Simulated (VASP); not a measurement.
# InP: transport in the constant relaxation-time approximation, by functional and spin-orbit coupling

InP, F-43m (no. 216), 2 atoms in the cell.

| Functional | Spin-orbit coupling | Variation | Dense mesh (KPOINTS_ELPH) | Electron mobility at 300 K (cm^2/(V s)) | Hole mobility at 300 K (cm^2/(V s)) | Electrons less holes for that mobility (10^18 cm^-3) | Holes less electrons for that mobility (10^18 cm^-3) | Seebeck coefficient under electron doping at 300 K (uV/K) | Time (s) |
|---|---|---|---|---|---|---|---|---|---|
| PBE | no | as recommended | 31 × 31 × 31 | 289 | 42 | 1.00 | 1.00 | -161 | 64 |
| PBEsol | no | as recommended | 31 × 31 × 31 | 295 | 43 | 1.00 | 1.00 | -153 | 67 |
| LDA | no | as recommended | 31 × 31 × 31 | 297 | 43 | 1.00 | 1.00 | -145 | 59 |
| r2SCAN | no | as recommended | 31 × 31 × 31 | 258 | 43 | 1.00 | 1.00 | -184 | 196 |
| PBE | no | the mesh of the spin-orbit run | 22 × 22 × 22 | 203 | 43 | 1.00 | 1.00 | -150 | 25 |
| PBE | no | range of temperatures, another relaxation time | 31 × 31 × 31 | 2886 | 416 | 1.00 | 1.00 | -161 | 58 |
| PBE | no | linear energy grid | 31 × 31 × 31 | 289 | 42 | 1.00 | 1.00 | -161 | 50 |
| PBE | no | carriers typed another way | 31 × 31 × 31 | 156 | 41 | 19.87 | 19.87 | -32 | 52 |
| PBE | yes | spin-orbit coupling on | 22 × 22 × 22 | 203 | 34 | 1.00 | 1.00 | -150 | 148 |

Limits: Conductivity, mobility and heat conductivity scale with the typed relaxation time, here the same at all temperatures, so the change of scattering with temperature is missing; rows 1, 2, 3, 4, 5, 6, 7, 8: runs without spin-orbit coupling miss its shifts and splittings of the bands, which are large with heavy elements; convergence in the dense mesh isn't shown: a finer one can change the values by tens of percent, and electrons in a sharp valley severalfold; row 7: on the linear energy grid this version miscounts the few carriers of a semiconductor, so its mobilities here are the conductivity over the typed density.

## Input of the first row

INCAR:
```
PREC = Accurate ; ENCUT = 340
EDIFF = 1E-8 ; LREAL = False
LASPH = True ; LWAVE = False
LCHARG = False ; ALGO = Normal
NELM = 100 ; ISMEAR = 0
SIGMA = 0.01 ; EFERMI = MIDGAP
GGA = PE ; ELPH_MODE = TRANSPORT
ELPH_SCATTERING_APPROX = CRTA ; TRANSPORT_RELAXATION_TIME = 1E-14
ELPH_ISMEAR = -24 ; ELPH_SELFEN_TEMPS = 200 300 400 600 800
ELPH_SELFEN_CARRIER_DEN = -1e20 -1e19 -1e18 -1e17 1e17 1e18 1e19 1e20 ; TRANSPORT_NEDOS = 2001
ELPH_FERMI_NEDOS = 2001 ; KPAR = 4
```

KPOINTS:
```
k-points
0
Gamma
  6 6 6
```

KPOINTS_ELPH:
```
Automatic mesh
0
Gamma
  31 31 31
  0 0 0
```

POSCAR:
```
InP
1.0
    0.0000000000      2.9305000000      2.9305000000
    2.9305000000      0.0000000000      2.9305000000
    2.9305000000      2.9305000000      0.0000000000
In P
1 1
Direct
    0.0000000000      0.0000000000      0.0000000000
    0.7500000000      0.7500000000      0.7500000000
```

Commands:
```
cat potpaw_PBE.64/In_d/POTCAR potpaw_PBE.64/P/POTCAR > POTCAR
mpirun -np 4 vasp_std > vasp.out
```

Changes of the last row against the first:
```
+ LSORBIT = True
+ GGA_COMPAT = False
+ MAGMOM = 6*0
- mpirun -np 4 vasp_std > vasp.out
+ mpirun -np 4 vasp_ncl > vasp.out
(KPOINTS_ELPH)
-  31 31 31
+  22 22 22
```

VASP 6.6.1 took 64 s on 4 cores (AMD EPYC 9R14 (Zen 4)), a shared host.
